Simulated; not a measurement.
Computed with an electronic-structure code, DFT PBE, scalar-relativistic, plane waves, PAW. Cutoff 420 eV, Γ-centred meshes of about 0.25 Å⁻¹ or finer for metals and 0.3 Å⁻¹ for insulators (2π included), Gaussian smearing. Collinear spin where magnetic atoms keep a moment.

These are static total energies at zero pressure.

Two forms of ReMoS4 were relaxed alike.

A. (ferromagnetic moments up to 0.4 μB) Space group P-6m2 (No. 187), hexagonal, a = 3.226 Å, c = 13.947 Å. Re is surrounded by 6 S at 2.39 Å; Mo is surrounded by 6 S at 2.42 Å; S on its first site is surrounded by 3 Mo at 2.42 Å; S on its second site has 3 Re at 2.39 Å.

B. (ferromagnetic moments up to 0.4 μB) Space group P-6m2 (No. 187), hexagonal, a = 3.227 Å, c = 14.103 Å. Around Re lie 6 S at 2.39 Å; Mo is surrounded by 6 S at 2.42 Å; S on its first site has 3 Re at 2.39 Å; around S on its second site lie 3 Mo at 2.42 Å.

Question: Which is lower in energy, and by how much?

Answer: They are level within the accuracy (under 1 meV/atom apart). A has Re and Mo ordered on 2H molybdenite sites, space group P-6m2 (No. 187), 21.0 Å³/atom and no gap on its mesh; B has space group P-6m2 (No. 187), 21.2 Å³/atom and no gap. Both come from trial cells of a structure search.

The k mesh leaves some 4 meV/atom of noise in the energy of each metallic cell. Weakly bound directions are ill-defined at this level, which has no dispersion term (P-6m2 at 21.0 Å³/atom, P-6m2 at 21.2 Å³/atom), and this can change margins and order among such cells. These runs have no spin–orbit coupling, which can matter for Re. The magnetic state reached may not be the lowest. Cells relaxed within their symmetry can be saddle points. Some types were kept out of the candidates beforehand, so the set may lack a known form.

Timing: of two of the runs behind this (PBE cell relaxation; inputs of 6 atoms), the shorter needed 2.1 min of wall time and the longer 9.9 min, on one thread of Arm Neoverse V2. Launch command: `dft run input.yaml --threads 1 --pin off --max-ram 2560MiB --backend cpu --events-out ev --progress --plain --runs-dir out`. The hosts were shared with other jobs. The program was a development build.
